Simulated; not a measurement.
Computed with DFT PBE, scalar-relativistic, plane waves, PAW. Cutoff 420 eV, Γ-centred meshes of about 0.25 Å⁻¹ or finer for metals and 0.3 Å⁻¹ for insulators (2π included), Gaussian smearing. Collinear spin where magnetic atoms keep a moment.

These are static total energies at zero pressure.

Two forms of Mg3Co2C were relaxed alike.

1. (no moments)

```yaml
crystal:
  lattice:
    - [2.67115, 0.00000, 0.00000]
    - [0.00000, 2.67115, 0.00000]
    - [0.00000, 0.00000, 11.37780]
  atoms:
    - { symbol: Mg, position: [0.00000, 0.00000, 0.73375] }
    - { symbol: Mg, position: [0.00000, 0.00000, 0.26625] }
    - { symbol: Mg, position: [0.50000, 0.50000, 0.50000] }
    - { symbol: Co, position: [0.50000, 0.50000, 0.90154] }
    - { symbol: Co, position: [0.50000, 0.50000, 0.09846] }
    - { symbol: C, position: [0.00000, 0.00000, 0.00000] }
```

2. (ferromagnetic moments up to 1.3 μB)

```yaml
crystal:
  lattice:
    - [2.77718, 0.00000, 0.00000]
    - [0.00000, 2.77718, 0.00000]
    - [0.00000, 0.00000, 10.31522]
  atoms:
    - { symbol: Mg, position: [0.50000, 0.50000, 0.13098] }
    - { symbol: Mg, position: [0.50000, 0.50000, 0.50000] }
    - { symbol: Mg, position: [0.50000, 0.50000, 0.86902] }
    - { symbol: Co, position: [0.00000, 0.00000, 0.31949] }
    - { symbol: Co, position: [0.00000, 0.00000, 0.68051] }
    - { symbol: C, position: [0.00000, 0.00000, 0.00000] }
```

Question: Which form is favoured at zero pressure, and by what margin per atom?

Answer: Cell 1 is lower, by 63 meV/atom. Cell 1 has space group P4/mmm (No. 123), 13.5 Å³/atom and no gap on its mesh; cell 2 has space group P4/mmm (No. 123), 13.3 Å³/atom and no gap. Their magnetic states differ too. Even the lower one lies +0.47 eV/atom against the reference forms of the elements (uncorrected), so neither is stable at this level. In cell 1, Mg on a site of symmetry 4mm is surrounded by 4 Mg at 2.67 Å, 4 Co at 2.69 Å, 1 C at 3.03 Å and 4 Mg at 3.26 Å; around Co lie 4 C at 2.20 Å, 1 Co at 2.24 Å, 4 Co at 2.67 Å and 4 Mg at 2.69 Å; C is surrounded by 8 Co at 2.20 Å, 4 C at 2.67 Å and 2 Mg at 3.03 Å; 1 more site not described. In cell 2, Mg on a site of symmetry 4mm has 4 C at 2.38 Å, 5 Mg at 2.70–2.78 Å and 4 Co at 2.76 Å; Co has 8 Mg at 2.71–2.76 Å and 4 Co at 2.78 Å; C is surrounded by 8 Mg at 2.38 Å and 4 C at 2.78 Å; 1 more site not described. Both come from trial cells of a structure search, whose lowest cell (Pmma, 15.0 Å³/atom) lies 0.44 eV/atom below the lower of the two.

The magnetic state reached may not be the lowest. Trial moments fell under 0.15 μB along the way in P4/mmm; another start might hold them. Cells relaxed within their symmetry can be saddle points. Some types were kept out of the candidates beforehand, so the set may lack a known form.

Cost: 4 of the runs behind this (PBE cell relaxation; inputs of 6 to 12 atoms) took 98 s to 4.1 min of wall time each, on 1 to 4 threads of Arm Neoverse V1. Launch command of the longest: `dft run input.yaml --threads 1 --pin off --max-ram 2560MiB --backend cpu --events-out ev --progress --plain --runs-dir out`. The hosts were shared, and the program was a development build.
